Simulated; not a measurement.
## Structure search for CaZr

Theory: DFT PBE, scalar-relativistic, plane waves, PAW. Settings: cutoff 420 eV, Γ-centred meshes spaced at most about 0.3 Å⁻¹, and about 0.25 Å⁻¹ or finer for metals (2π included), Gaussian smearing. No spin polarisation.

Energies over the elements count from the elements' standard structures at the same level, with no fitted energy shifts.

These are static total energies at zero pressure. The comparison covers the computed candidates alone.

Invented guesses were relaxed alike, and ends that match in structure were merged. ΔE counts from the first row. Coordination counts all near atoms (those within 1.25 times the shortest distance at each site; a plus sign parts nearer from farther groups). The ends were matched against large subsets of the Crystallography Open Database and the Materials Project, so a missing match doesn't prove that a structure is unreported.

```csv
#,reached from,type and space group,atoms,Å³/atom,coordination,ΔE (meV/atom),gap on mesh (eV),in databases
1,LiPd type (P-6m2),P-6m2 (No. 187),2,28.3,"Ca 12, Zr 12",0,0.00,no match
2,CuAu (L1_0) type (P4/mmm),"CuAu (L1_0), P4/mmm (No. 123)",2,28.3,"Ca 12, Zr 12",77,0.00,no match
3,TmMg type (Pm-3m),"caesium chloride, Pm-3m (No. 221)",2,28.9,"Ca 8+6, Zr 8+6",230,0.00,no match
4,BeAu type (P2_13),"FeSi (B20), P2_13 (No. 198)",8,28.8,"Ca 7+6, Zr 7+6",247,0.00,no match
5,random cell,"rock salt, Fm-3m (No. 225)",2,30.8,"Ca 6, Zr 6",958,0.00,no match
```

The lowest: Space group P-6m2 (No. 187), hexagonal, a = 3.317 Å, c = 5.940 Å. Around Ca lie 6 Ca at 3.32 Å and 6 Zr at 3.53 Å; Zr is surrounded by 6 Zr at 3.32 Å and 6 Ca at 3.53 Å. Its energy over the elements is +0.39 eV/atom. It can't be a ground state, since the elements alone are lower. An observed structure of this formula, if there is one, may be missing.

```cif
data_structure
_symmetry_space_group_name_H-M 'P 1'
_symmetry_Int_Tables_number 1
_cell_length_a 3.3170
_cell_length_b 3.3170
_cell_length_c 5.9402
_cell_angle_alpha 90.000
_cell_angle_beta 90.000
_cell_angle_gamma 120.000
_cell_volume 56.60
loop_
_atom_site_label
_atom_site_type_symbol
_atom_site_fract_x
_atom_site_fract_y
_atom_site_fract_z
_atom_site_occupancy
Ca1 Ca 0.66667 0.33333 0.00000 1
Zr1 Zr 0.00000 0.00000 0.50000 1
```

The second: Space group P4/mmm (No. 123), tetragonal, a = 3.266 Å, c = 5.314 Å. Around Ca lie 4 Ca at 3.27 Å and 8 Zr at 3.52 Å; Zr has 4 Zr at 3.27 Å and 8 Ca at 3.52 Å. Counting all near atoms, the first and the second both have Ca 12, Zr 12. Cells relaxed within their symmetry can be saddle points.

Space group P4/mmm (No. 123). a = 3.266 Å, b = 3.266 Å, c = 5.314 Å, α = 90.00°, β = 90.00°, γ = 90.00°
```tsv
atom	site	symmetry	x	y	z
Ca	1d	4/mmm	0.5000	0.5000	0.5000
Zr	1a	4/mmm	0.0000	0.0000	0.0000
```

Some candidate types were left out of the draw beforehand, so a known form may be missing.
